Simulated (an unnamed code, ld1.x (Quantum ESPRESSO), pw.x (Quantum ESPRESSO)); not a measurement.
Equation-of-state test of one PAW potential (iodine (I))

```json
{
  "Element": "I (Z = 53)",
  "Generator": "ld1.x (Quantum ESPRESSO) 7.5",
  "Type": "PAW",
  "Functional": "PBE",
  "Relativity": "scalar-relativistic",
  "Frozen core": "[Ar] 3d10",
  "Valence charge": "25",
  "Reference configuration": "4s2 4p6 4d10 5s2 5p5",
  "Partial waves": "4s (bound): rcut 1.00, rcutus 1.20 bohr; 5s (bound): rcut 1.00, rcutus 1.20 bohr; 4p (bound): rcut 1.10, rcutus 1.45 bohr; 5p (bound): rcut 1.10, rcutus 1.45 bohr; 4d (bound): rcut 1.20, rcutus 1.65 bohr; 4d channel at -2.6 Ry: rcut 1.20, rcutus 1.65 bohr",
  "Local potential": "all-electron potential smoothed inside 1.10 bohr (lloc = -1)",
  "Core correction": "Bessel-smoothed model core, default radius (core density twice the valence density)",
  "Augmentation charge": "GAUSS, radius 0.90 bohr"
}
```

Crystal test: fcc I in pw.x 7.5, no spin, 11³ k-points, Fermi–Dirac smearing 0.01 Ry, cutoffs 100/800 Ry. The lattice is a test structure that the element need not adopt, and mesh and smearing are coarse.

pw.x input:

```
&control
  calculation='scf', prefix='x', pseudo_dir='./', outdir='./tmp', tstress=.true., disk_io='low'
/
&system
  ibrav=0, nat=1, ntyp=1, ecutwfc=100, ecutrho=800, nbnd=21,
  occupations='smearing', smearing='fd', degauss=0.01
/
&electrons
  conv_thr=1e-09, mixing_beta=0.4, electron_maxstep=70
/
ATOMIC_SPECIES
I 1.0 I.UPF
CELL_PARAMETERS angstrom
  0.00000000 2.61327042 2.61327042
  2.61327042 0.00000000 2.61327042
  2.61327042 2.61327042 0.00000000
ATOMIC_POSITIONS crystal
I 0.0000 0.0000 0.0000
K_POINTS automatic
11 11 11 0 0 0
```

```bash
pw.x < I.scf.in > I.scf.out
```

Question: How does the run end?

Answer: Failed (cdiaghg: S matrix not positive definite). The atomic test gives a lowest overlap eigenvalue of -1.20 in the d channel. The ghost test of this file was not conclusive. Its overlap operator is not positive definite. Atomic configuration tests: 1 of 7 tests not solved or not reliable. The logarithmic derivative shows an extra or strongly shifted pseudo pole above the reference energy (d near -2.50 Ry). The log shows:

```
Message from routine setup:
     using ibrav=0 with symmetry is DISCOURAGED, use correct ibrav instead
     lattice parameter (alat)  =       6.9839  a.u.
     unit-cell volume          =     240.8683 (a.u.)^3
     number of electrons       =        25.00
     number of Kohn-Sham states=           21
     kinetic-energy cutoff     =     100.0000  Ry
     charge density cutoff     =     800.0000  Ry
     scf convergence threshold =      1.0E-09
     Exchange-correlation= SLA  PW   PBX  PBC
     number of k points=    56  Fermi-Dirac smearing, width (Ry)=  0.0100
     iteration #  1     ecut=   100.00 Ry     beta= 0.40
     Error in routine cdiaghg (75):
     S matrix not positive definite
```
